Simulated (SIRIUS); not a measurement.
The system is MoAs2.

```
Mo As
1.0
     0.00000    3.06723    3.06723
     3.06723    0.00000    3.06723
     3.06723    3.06723    0.00000
Mo As
1 2
Direct
  0.00000 0.00000 0.00000
  0.25000 0.25000 0.25000
  0.75000 0.75000 0.75000
```

The cell was built by a generator and needn't be a form met in nature.

Base run:

* Program: SIRIUS 7.10.0
* Functional: PBEsol
* Potentials or basis: PseudoDojo 0.4.1 PBE standard (scalar relativistic)
* Cutoff: 1152 eV
* Density cutoff: 4606 eV
* k mesh: 7 × 7 × 7
* Occupations: fermi-dirac, width 0.05 eV
* Spin: no spin polarisation
* Hubbard terms: Mo d U = 4 eV

Its results: band gap on the k mesh none (metal or under the smearing width); pressure -5.1 GPa.

Q: The run is repeated on the same cell with these changes: hubbard terms from Mo d U = 4 eV to none; hubbard projectors from orthogonalised atomic orbitals to none; start of the occupations from the program's own to none. What comes out?

A: Band gap on the k mesh none (metal or under the smearing width); pressure -4.5 GPa.

Caveats: the potentials were made for another functional, which shifts forces and pressure; U without spin polarisation on a metal has little footing (some runs); the U is typed as a test and isn't derived for this compound (some runs).

Wall time of the runs with 3 atoms in the input: PBEsol single point, 1.9 min; PBEsol+U single point, 3 min. They ran on one thread of Arm Neoverse V1. The times give a sense of scale, and aren't a controlled comparison. The hosts were shared, so the times are rough.
